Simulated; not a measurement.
# BaScIn (R3m): convergence with k mesh

Aim: find how far k mesh must go before the results for BaScIn settle, at PBE. This setting moves, with any that are tied to it; all else stays.

Everything below comes from runs of the program. Logs are shortened: lines on timing, memory, paths and dates and some standing lists are left out, and cuts for length are marked.

**1. The structure**

It takes space group R3m (No. 160, trigonal). Conventional cell: a = 3.995 Å, b = 3.995 Å, c = 22.328 Å, α = 90.00°, β = 90.00°, γ = 120.00°. Around Ba (site symmetry 3m) lie 3 In at 2.69 Å. Sc (site symmetry 3m) is surrounded by 3 In at 2.77 Å. Around In (site symmetry 3m) lie 3 Ba at 2.69 Å and 3 Sc at 2.77 Å.

The cell was built by a generator and needn't be a form met in nature.

**2. With k mesh 3 × 3 × 3**

File input.yaml:

```yaml
crystal:
  lattice:
    - [1.99733965, 1.15316458, 7.44252667]
    - [-1.99733965, 1.15316458, 7.44252667]
    - [0.0, -2.30632917, 7.44252667]
  atoms:
    - { symbol: Ba, position: [0.26915145, 0.26915145, 0.26915145] }
    - { symbol: Sc, position: [0.73326877, 0.73326877, 0.73326877] }
    - { symbol: In, position: [0.99757978, 0.99757978, 0.99757978] }
hamiltonian:
  xc: pbe
  pseudopotentials: { kind: paw_fr }
magnetization:
  noncollinear: true
  spin_orbit: true
kpoints:
  mp_grid: { grid: [3, 3, 3] }
scf:
  occupations: { method: gaussian, width: 0.05 }
output:
  forces: true
  stress: true
  eigenvalues: true
```

Potentials or basis: built-in PAW.

Launch:

```bash
> dft run input.yaml --threads 2 --pin off --max-ram 5632MiB --backend cpu --events-out ev --progress --plain --runs-dir out
```

It took 5.6 s on 2 threads of Arm Neoverse V2, shared host; peak memory 0.66 GiB.

Results:

```
Free energy            : -13685.4036 eV
Pressure               : 20.5 GPa
Largest force          : 6.871 eV/Å
Band gap on the k mesh : none (metal or under the smearing width)
```

**3. With k mesh 4 × 4 × 4**

input.yaml, as its differences from that of step 2:

```diff
@@ -16,3 +16,3 @@
 kpoints:
-  mp_grid: { grid: [3, 3, 3] }
+  mp_grid: { grid: [4, 4, 4] }
 scf:
```

Potentials or basis: built-in PAW.

Launch:

```bash
> dft run input.yaml --threads 2 --pin off --max-ram 5632MiB --backend cpu --events-out ev --progress --plain --runs-dir out
```

Wall time 10 s (2 threads of Arm Neoverse V2, shared host); peak memory 0.69 GiB.

What came out:

| Quantity | Value |
| --- | --- |
| Free energy | -13685.5684 eV |
| Pressure | 20.5 GPa |
| Largest force | 7.207 eV/Å |
| Band gap on the k mesh | none (metal or under the smearing width) |

**4. With k mesh 5 × 5 × 5**

input.yaml, as its differences from that of step 3:

```diff
@@ -16,3 +16,3 @@
 kpoints:
-  mp_grid: { grid: [4, 4, 4] }
+  mp_grid: { grid: [5, 5, 5] }
 scf:
```

Launch:

```bash
> dft run input.yaml --threads 2 --pin off --max-ram 5632MiB --backend cpu --events-out ev --progress --plain --runs-dir out
```

Wall time 14 s (2 threads of Arm Neoverse V2, shared host); peak memory 0.73 GiB.

What came out:

* Free energy: -13685.5900 eV
* Pressure: 20.4 GPa
* Largest force: 6.971 eV/Å
* Band gap on the k mesh: none (metal or under the smearing width)

**5. With k mesh 6 × 6 × 6**

input.yaml, as its differences from that of step 4:

```diff
@@ -16,3 +16,3 @@
 kpoints:
-  mp_grid: { grid: [5, 5, 5] }
+  mp_grid: { grid: [6, 6, 6] }
 scf:
```

Launch:

```bash
> dft run input.yaml --threads 2 --pin off --max-ram 5632MiB --backend cpu --events-out ev --progress --plain --runs-dir out
```

It took 23 s on 2 threads of Arm Neoverse V2, shared host; peak memory 0.79 GiB.

Results:

| Item | Value |
| --- | --- |
| Free energy | -13685.6133 eV |
| Pressure | 20.3 GPa |
| Largest force | 6.901 eV/Å |
| Band gap on the k mesh | none (metal or under the smearing width) |

**6. With k mesh 7 × 7 × 7**

input.yaml, as its differences from that of step 5:

```diff
@@ -16,3 +16,3 @@
 kpoints:
-  mp_grid: { grid: [6, 6, 6] }
+  mp_grid: { grid: [7, 7, 7] }
 scf:
```

Potentials or basis: built-in PAW.

Launch:

```bash
> dft run input.yaml --threads 2 --pin off --max-ram 5632MiB --backend cpu --events-out ev --progress --plain --runs-dir out
```

Run time: 32 s. Hardware: 2 threads of Arm Neoverse V2, shared host; peak memory 0.86 GiB.

The run converged. Its results:

```yaml
Free_energy: -13685.6169 eV
Pressure: 20.3 GPa
Largest_force: 6.932 eV/Å
Band_gap_on_the_k_mesh: none (metal or under the smearing width)
```

**7. With k mesh 9 × 9 × 9**

input.yaml, as its differences from that of step 6:

```diff
@@ -16,3 +16,3 @@
 kpoints:
-  mp_grid: { grid: [7, 7, 7] }
+  mp_grid: { grid: [9, 9, 9] }
 scf:
```

Launch:

```bash
> dft run input.yaml --threads 2 --pin off --max-ram 5632MiB --backend cpu --events-out ev --progress --plain --runs-dir out
```

Wall time 60 s (2 threads of Arm Neoverse V2, shared host); peak memory 1.1 GiB.

It converged, with:

| Quantity | Value |
| --- | --- |
| Free energy | -13685.6221 eV |
| Pressure | 20.3 GPa |
| Largest force | 6.899 eV/Å |
| Band gap on the k mesh | none (metal or under the smearing width) |

**8. With k mesh 11 × 11 × 11**

input.yaml, as its differences from that of step 7:

```diff
@@ -16,3 +16,3 @@
 kpoints:
-  mp_grid: { grid: [9, 9, 9] }
+  mp_grid: { grid: [11, 11, 11] }
 scf:
```

Launch:

```bash
> dft run input.yaml --threads 2 --pin off --max-ram 5632MiB --backend cpu --events-out ev --progress --plain --runs-dir out
```

Run time: 1.7 min. Hardware: 2 threads of Arm Neoverse V2, shared host; peak memory 1.4 GiB.

It converged, with:

* Free energy: -13685.6221 eV
* Pressure: 20.3 GPa
* Largest force: 6.899 eV/Å
* Band gap on the k mesh: none (metal or under the smearing width)

**9. With k mesh 13 × 13 × 13**

input.yaml, as its differences from that of step 8:

```diff
@@ -16,3 +16,3 @@
 kpoints:
-  mp_grid: { grid: [11, 11, 11] }
+  mp_grid: { grid: [13, 13, 13] }
 scf:
```

Potentials or basis: built-in PAW.

Launch:

```bash
> dft run input.yaml --threads 2 --pin off --max-ram 5632MiB --backend cpu --events-out ev --progress --plain --runs-dir out
```

The program printed:

```text
Warning: RAYON_NUM_THREADS=2 ignored (pool sized by the plan → 2); use --threads N
basis.fft_grid_basis auto: the FFT boxes are laid along the combinations [[1, 0, -1], [0, 1, -1], [0, 0, 1]] of the cell's own vectors, 3.995, 3.995 and 7.792 Å long. The dense box has 27×27×54 points. Along the cell's own vectors, as sized, it would have 54×54×54, 4.00 times as many. Of the 6 symmetry operations that the crystal satisfies within crystal.symmetry.tolerance (time reversal apart; of a slab, those that keep its plane) the dense box along the cell's own vectors carries 6, and the one as laid loses 4 of those. basis.fft_grid_basis: typed keeps the cell's own vectors: state it where this run's energies or levels are differenced outside the engine with another run's, or held beside a run that keeps those vectors.
Engine: dft, aarch64-unknown-linux-gnu
Pseudopotentials: kind: paw_fr
Pseudopotential: Ba, paw_fr, valence charge 10, recommended cutoff 420 eV (normal), Ba.paw#standard-fr
Pseudopotential: Sc, paw_fr, valence charge 11, recommended cutoff 420 eV (normal), Sc.paw#standard-fr
Pseudopotential: In, paw_fr, valence charge 13, recommended cutoff 420 eV (normal), In.paw#standard-fr
Functional definition: PBE
  parameter kappa = 0.804
  parameter beta = 0.06672455060314922
  exchange = pbe_x(kappa = kappa, mu = beta*pi^2/3)
  correlation = pbe_c(beta = beta)
non-collinear run that drives no moment, with spin-orbit: no starting moment large enough to seed its density (crystal.atoms[].spin), no starting occupations that ask for one, no magnetisation constraint and no magnetic field, so the semilocal B_xc is pinned to zero
Crystal: 3 atoms, lattice volume = 102.853 Å³
Basis set: ecut = 420 eV, 2017 PW (Γ), FFT grids on a1−a3, a2−a3, a3, exchange–correlation on 54×54×108 points (8 copies of the dense FFT grid, shifted against one another)
Bands: 42, of which v1, the nominal top of the filled ones, is band 34 counted from 1 (33 counted from 0)
Symmetry: 6 space group operations + 6 with time reversal
Magnetic group: BNS 160.66 (UNI 1296), of the structure as read, at distance tolerance 4.7e-5 Å
k-points: 231 of 2197 (time reversal used)
Projection manifold: j_resolved (fully-relativistic pseudo-atomic orbitals)
Non-local potential: Ba, projectors of the file, l = 0: 3, l = 1: 4, l = 2: 4, l = 3: 4
Non-local potential: Sc, projectors of the file, l = 0: 3, l = 1: 4, l = 2: 6, l = 3: 2
Non-local potential: In, projectors of the file, l = 0: 2, l = 1: 4, l = 2: 4, l = 3: 4
PAW form: soft (Blöchl's): semilocal exchange-correlation on the pseudo side does not see the compensation charge
PAW one-centre angular grid: Ba, 194 points (default); XC on 64 Gauss nodes
PAW one-centre angular grid: Sc, 590 points (default); XC on 183 of its mesh's 2593 points in the sphere
PAW one-centre angular grid: In, 590 points (default); XC on 64 Gauss nodes
Initial density: superposition of atomic densities (chi_scale 0.1, normalization cell, long waves kept (reshape's long-wave potential 0.02 eV rms))
Initial wavefunctions: pseudopotential atomic-orbital guess
Functional: x = pbe(κ = 0.804, μ = 0.2195149727645171), c = pbe(β = 0.06672455060314922)
SCF iter   1: F=—  HF=-13689.119417 eV  |F-HF|=—  |Δ(HF+E_count)|=         —  Δρ=5.94e-2  dr2=2.06e1  dr2_m=0.00e0 (ungated)  ethr=3.10e-3  |M|=0.00e0 ∫|m|=0.00e0 μB  |m|>n=0.0e0 m-floor=0.0e0 τ_xc=0.0e0  β_m=0.30  ⟨swp⟩=9.1  Hψ=59628  notcnv=0
[... 14 lines left out ...]
SCF 1 converged in 11 iterations: F = -13685.621936 eV  dr2 = 3.17e-8
SCF converged after 11 iterations
Magnetization: |M| = 0.0000 μB,  M = (+0.0000, +0.0000, +0.0000) μB
Absolute magnetization: 0.0000 μB (∫|m|)
  site 0: m = (+0.0000, +0.0000, +0.0000) μB, |m| = 0.0000 μB  (R = 1.11 Å)
  site 1: m = (+0.0000, +0.0000, +0.0000) μB, |m| = 0.0000 μB  (R = 1.14 Å)
  site 2: m = (+0.0000, +0.0000, +0.0000) μB, |m| = 0.0000 μB  (R = 1.11 Å)
Free energy (F): -13685.621936 eV
Harris-Foulkes:  -13685.621936 eV  (|F-HF|=2.00e-8)
Internal energy: -13685.617408 eV  (E = F + TS)
E sigma→0 (E₀):  -13685.619672 eV
Entropy (-TS):   -0.004528 eV (-1.509 meV/atom)
Fermi energy:    8.278566 eV
--- Per-component energies (eV) ---
  E_band       = -290.804327
  E_kinetic    = 686.441165
  E_local      = -3760.535230  (includes V_loc(G=0)·N_el)
  E_nonlocal   = 508.276406
  E_hartree    = 1548.808319
  E_xc         = -494.217656
  E_vxc        = -372.613420  (∫ρ·V_xc dr)
  E_paw        = -10339.832754  (= ΣΔE_a)
  E_vpaw       = -449.990015  (= ΣTr[D̂ρ^β])
  E_aug_tail   = 0.000033  (compensation charges beyond the density's cutoff)
  E_ewald      = -1834.557692
  E_smearing   = -0.004528  (= −TS)
  E_closure    = -0.000000  (closes the sum)
  Σ components = -13685.621936   (vs F -13685.621936, Δ=0.00e0)
--- Forces (eV/Å), atoms counted from 1 ---
  atom   1  Ba     0.00000000     0.00000000    -6.89455873
  atom   2  Sc     0.00000000    -0.00000000     1.81813200
  atom   3  In     0.00000000    -0.00000000     5.07648388
  max |Σ_I F_I| component: 5.72e-5 eV/Å
--- Stress (GPa, compression-positive) ---
       21.840202      -0.000000       0.000000
       -0.000000      21.840202       0.000000
        0.000000       0.000000      17.311279
  P = ⅓ Tr σ = 20.3306 GPa (203.306 kbar)
--- Band table (eV; the first three rows and the last of 231) ---
  k-point 0: bands = ["-41.8682", "-41.8682", "-20.8402", "-20.8402", "-20.3491", "-20.3491", "-20.3169", "-20.3169", "-19.4494", "-19.4494", "-7.3324", "-7.3324", "-7.3287", "-7.3287", "-6.9342", "-6.9342", "-6.3472", "-6.3472", "-6.2533", "-6.2533", "-5.3151", "-5.3151", "-3.9474", "-3.9474", "-3.3594", "-3.3594", "2.2447", "2.2447", "5.6869", "5.6869", "7.7151", "7.7151", "8.0748", "8.0748", "8.2170", "8.2170", "9.4603", "9.4603", "9.4639", "9.4639", "9.5352", "9.5352"]
  k-point 1: bands = ["-41.8680", "-41.8680", "-20.8413", "-20.8404", "-20.3500", "-20.3486", "-20.3183", "-20.3183", "-19.4430", "-19.4420", "-7.3466", "-7.3324", "-7.3297", "-7.3108", "-6.9372", "-6.9096", "-6.3490", "-6.3468", "-6.2633", "-6.2323", "-5.4330", "-5.2145", "-4.1068", "-3.8626", "-3.4220", "-3.4118", "2.2918", "2.3696", "5.8085", "5.8253", "7.5571", "7.5842", "8.1281", "8.1335", "8.2500", "8.2500", "9.3417", "9.3672", "9.4795", "9.4800", "9.5201", "9.5466"]
  k-point 2: bands = ["-41.8676", "-41.8676", "-20.8435", "-20.8419", "-20.3512", "-20.3487", "-20.3223", "-20.3220", "-19.4240", "-19.4223", "-7.3614", "-7.3276", "-7.3243", "-7.2920", "-6.9183", "-6.8778", "-6.3560", "-6.3423", "-6.2585", "-6.2036", "-5.5686", "-5.1357", "-4.3442", "-3.8330", "-3.5905", "-3.5245", "2.4919", "2.6269", "6.1251", "6.1725", "7.2645", "7.3200", "8.2038", "8.2067", "8.3096", "8.3104", "9.0961", "9.1190", "9.4961", "9.5236", "9.5429", "9.5458"]
  k-point 230: bands = ["-41.8680", "-41.8680", "-20.8414", "-20.8404", "-20.3501", "-20.3487", "-20.3183", "-20.3183", "-19.4427", "-19.4417", "-7.3466", "-7.3324", "-7.3297", "-7.3109", "-6.9372", "-6.9098", "-6.3490", "-6.3468", "-6.2633", "-6.2323", "-5.4355", "-5.2179", "-4.1098", "-3.8667", "-3.4221", "-3.4120", "2.4100", "2.4950", "5.5231", "5.5340", "7.8029", "7.8141", "7.9881", "8.0123", "8.2270", "8.2283", "9.3625", "9.3874", "9.4433", "9.4679", "9.5137", "9.5173"]
```

Wall time 2.5 min (2 threads of Arm Neoverse V2, shared host); peak memory 1.8 GiB.

Results:

| Item | Value |
| --- | --- |
| Free energy | -13685.6219 eV |
| Pressure | 20.3 GPa |
| Largest force | 6.895 eV/Å |
| Band gap on the k mesh | none (metal or under the smearing width) |

**10. Result**

| k mesh | energy less the tightest run, at zero smearing (meV/atom) | pressure (GPa) | largest force (eV/Å) | SCF cycles | CPU time (s) | peak memory (GiB) |
| --- | --- | --- | --- | --- | --- | --- |
| 3 × 3 × 3 | 76.14 | 20.51 | 6.871 | 12 | 10 | 0.66 |
| 4 × 4 × 4 | 18.74 | 20.49 | 7.207 | 11 | 20 | 0.69 |
| 5 × 5 × 5 | 12.10 | 20.43 | 6.971 | 11 | 28 | 0.73 |
| 6 × 6 × 6 | 3.51 | 20.28 | 6.901 | 11 | 46 | 0.79 |
| 7 × 7 × 7 | 2.08 | 20.31 | 6.932 | 11 | 64 | 0.86 |
| 9 × 9 × 9 | 0.01 | 20.30 | 6.899 | 11 | 120 | 1.1 |
| 11 × 11 × 11 | -0.09 | 20.33 | 6.899 | 11 | 200 | 1.4 |
| 13 × 13 × 13 | 0.00 | 20.33 | 6.895 | 11 | 300 | 1.8 |

Against the tightest run, the energy stays within 1 meV/atom from 9 × 9 × 9 on; the pressure stays within 0.1 GPa from 6 × 6 × 6 on; the largest force stays within 0.005 eV/Å from 9 × 9 × 9 on. Meshes of other sizes hit other points, so gaps and Fermi surfaces needn't settle smoothly. The tightest run that finished is the yardstick and may itself not be fully converged.

Caveats: so large a pressure means that the cell lies far from this level's equilibrium, or that cutoff or potentials fall short; forces of over 1 eV/Å show positions far from the minimum, so gaps and moduli don't describe the material at rest.
